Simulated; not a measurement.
Pt2Cl: from a trial structure to a relaxed crystal

The calculation used an electronic-structure code, DFT PBE, scalar-relativistic, plane waves, PAW. Cutoff 420 eV, Γ-centred k mesh, Gaussian smearing, no spin polarisation in the final step.

The start puts Pt2Cl on the Fe2P structure type (P-62m, No. 189), with Cl in place of P, Pt in place of Fe, at a guessed volume.

```xyz
9
Lattice="6.6062 0.0000 0.0000 -3.3031 5.7211 0.0000 0.0000 0.0000 3.8634" Properties=species:S:1:pos:R:3 pbc="T T T"
Pt    1.6912    0.0000    0.0000
Pt    2.4575    4.2565    0.0000
Pt   -0.8456    1.4646    0.0000
Pt    3.8911    0.0000    1.9317
Pt    1.3576    2.3514    1.9317
Pt   -1.9455    3.3698    1.9317
Cl    0.0000    3.8141    0.0000
Cl    3.3031    1.9070    0.0000
Cl    0.0000    0.0000    1.9317
```

Cell and atoms relax at zero pressure; the relaxation can't lower the symmetry of the start. After a coarse first stage the cell is made exact in the group found at 0.06 Å.

Energies over the elements count from the elements' standard structures at the same level (Cl₂ as a molecule), with no empirical corrections.

Q: Describe the relaxed structure.

A: It keeps P-62m (No. 189), but not the shape of the type it started on. Conventional cell: a = 8.168 Å, c = 2.865 Å. Around Pt on Wyckoff site f (3 atoms of the primitive cell) lie 2 Cl at 2.40 Å, 2 Pt at 2.70 Å and 2 Pt at 2.87 Å; Pt on Wyckoff site g (3 atoms of the primitive cell) has 1 Cl at 2.23 Å; Cl on Wyckoff site c (2 atoms of the primitive cell) has 3 Pt at 2.40 Å; Cl on Wyckoff site b (1 atom of the primitive cell) has 3 Pt at 2.23 Å.

```
Pt Cl
1.0
     8.16837    0.00000    0.00000
    -4.08418    7.07402    0.00000
     0.00000    0.00000    2.86503
Pt Cl
6 3
Direct
  0.44637 0.00000 0.00000
  0.55363 0.55363 0.00000
  0.00000 0.44637 0.00000
  0.72676 0.00000 0.50000
  0.27324 0.27324 0.50000
  0.00000 0.72676 0.50000
  0.33333 0.66667 0.00000
  0.66667 0.33333 0.00000
  0.00000 0.00000 0.50000
```

Q: What are its volume, energy, density and gap?

A: The volume per atom is 18.39 Å³ and the density is 12.81 g/cm³. The energy over the elements is 0.53 eV/atom and the gap on the 6×6×14 mesh is 0 eV (a metal).

The final run used a 6×6×14 mesh on its 9-atom cell and 0.10 eV smearing. For metals, differences of a few meV/atom aren't resolved. Spin–orbit coupling is left out. Symmetry constrained the relaxation, so the result can be a saddle point. The steps took roughly 10 core-minutes in all.

Hardware for the timed run behind this: one thread of Arm Neoverse V2. The host was shared with other jobs. The program was a development build.
